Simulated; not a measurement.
A crystal relaxed with r2SCAN in a plane-wave code has space group P-4m2 (No. 115) and a = 3.802 Å, c = 10.454 Å.

```json
{"atom": "N", "site": "1a", "x": "0.0000", "y": "0.0000", "z": "0.0000"}
{"atom": "Al", "site": "2g", "x": "0.0000", "y": "0.5000", "z": "0.9244"}
{"atom": "Xx", "site": "2f", "x": "0.5000", "y": "0.5000", "z": "0.7829"}
{"atom": "Al", "site": "2g", "x": "0.5000", "y": "0.0000", "z": "0.6423"}
{"atom": "Xx", "site": "1d", "x": "0.0000", "y": "0.0000", "z": "0.5000"}
```

r2SCAN gives a direct gap of 1.10 eV at Γ. With HSE06 the gap is 1.39 eV and direct, at Γ. Meshes: r2SCAN 6×6×4, HSE06 4×4×2. r2SCAN's ε∞ is 8.0 along x and y, 9.1 along z.

Question: Which element is Xx?
A. P
B. As
C. Bi
D. Sb

Answer: B. Xx is As: Al₄As₃N, ordered on the zincblende lattice (P-4m2) with 8 atoms a cell. N is surrounded by 4 Al at 2.06 Å; Al is surrounded by 2 N at 2.06 Å and 2 As at 2.41 Å; As is surrounded by 4 Al at 2.40–2.41 Å; Al is surrounded by 4 As at 2.40–2.41 Å; As is surrounded by 4 Al at 2.41 Å.

Spin-unpolarised throughout. Whether this structure exists isn't addressed.

The runs are scalar-relativistic, without spin-orbit coupling.

The meshes of the hybrids are coarse, so their gaps aren't converged to the digits shown.

For a response run the program warns that the ground state's bands aren't all converged, so ε∞ carries an extra error.

Time and hardware: 7 timed runs behind this (inputs of 8 atoms) needed 14 to 74 s of wall time each (median 35 s), on 2 threads of AMD EPYC 7R13 (Zen 3), plus one NVIDIA H100 GPU for 3 of the runs. For example: r2SCAN single point, 14 s on 2 threads; HSE06 single point, 28 s on one NVIDIA H100 GPU, with 2 threads; r2SCAN relaxation, 38 s on 2 threads. This isn't a like-for-like benchmark. The hosts were shared, and the program was a development build.
